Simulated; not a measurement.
All numbers below come from DFT PBE, scalar-relativistic, plane waves, PAW. All cells share a 420 eV cutoff and Γ-centred k meshes spaced at most about 0.3 Å⁻¹ (about 0.25 or finer for metals, 2π included). No spin polarisation.

Each guess is relaxed in cell and atoms at zero pressure, on a coarse mesh first where it starts far from rest and then on a converged one. The steps can't lower the symmetry of the start, but it can rise. Energies are static (0 K, no zero-point motion).

Two unrelaxed guesses for Al2RuCN2:

Guess 1. (collinear spin from parallel moments)

```yaml
crystal:
  lattice:
    - [3.77642, 0.00000, 0.00000]
    - [0.00000, 3.77642, 0.00000]
    - [0.00000, 0.00000, 5.00632]
  atoms:
    - { symbol: Al, position: [0.00000, 0.50000, 0.00000] }
    - { symbol: Al, position: [0.50000, 0.00000, 0.00000] }
    - { symbol: Ru, position: [0.00000, 0.00000, 0.50000] }
    - { symbol: C, position: [0.00000, 0.00000, 0.00000] }
    - { symbol: N, position: [0.50000, 0.50000, 0.27101] }
    - { symbol: N, position: [0.50000, 0.50000, 0.72899] }
```

Guess 2. (collinear spin from parallel moments)

```yaml
crystal:
  lattice:
    - [3.07293, 0.00000, 0.00000]
    - [0.00000, 3.07293, 0.00000]
    - [0.00000, 0.00000, 8.41586]
  atoms:
    - { symbol: Al, position: [0.50000, 0.00000, 0.79618] }
    - { symbol: Al, position: [0.00000, 0.50000, 0.20382] }
    - { symbol: Ru, position: [0.50000, 0.50000, 0.00000] }
    - { symbol: C, position: [0.00000, 0.00000, 0.00000] }
    - { symbol: N, position: [0.50000, 0.00000, 0.33952] }
    - { symbol: N, position: [0.00000, 0.50000, 0.66048] }
```

**Question.** Do they relax into the same structure? If not, which is lower?

**Answer.** No. Guess 2 ends lower, by 0.82 eV/atom. Guess 1: P4/mmm at 11.9 Å³/atom → P4/mmm at 11.1 Å³/atom; Guess 2: P-4m2 at 13.2 Å³/atom → P-4m2 at 11.8 Å³/atom. Counting C or N atoms around Al and Ru (for each partner element, those within 1.25 times its shortest distance or 1.15 times the sum of covalent radii, where it is the nearest in units of that sum or under 1.3), the end of guess 1 has Al 6, Ru 2 and the end of guess 2 has Al 5, Ru 4. The end of guess 1 holds N–N pairs (shortest 1.39 Å); in the end of guess 2 the shortest N–N distance is 2.80 Å. End of guess 1. Conventional cell: a = 4.095 Å, c = 3.975 Å. Around Al lie 2 C at 2.05 Å, 4 N at 2.16 Å and 4 Ru at 2.85 Å; around Ru lie 2 C at 1.99 Å and 8 Al at 2.85 Å; around C lie 2 Ru at 1.99 Å and 4 Al at 2.05 Å; N is surrounded by 1 N at 1.39 Å and 4 Al at 2.16 Å. End of guess 2. Conventional cell: a = 2.803 Å, c = 8.980 Å. Around Al lie 5 N at 1.98–2.09 Å; Ru is surrounded by 4 C at 1.98 Å; C is surrounded by 4 Ru at 1.98 Å; around N lie 5 Al at 1.98–2.09 Å.

Ends held by symmetry can be saddle points. No dispersion correction is applied, so the spacing and binding between layers, chains or molecules are poorly described (P-4m2), and this can change margins and order among such cells.
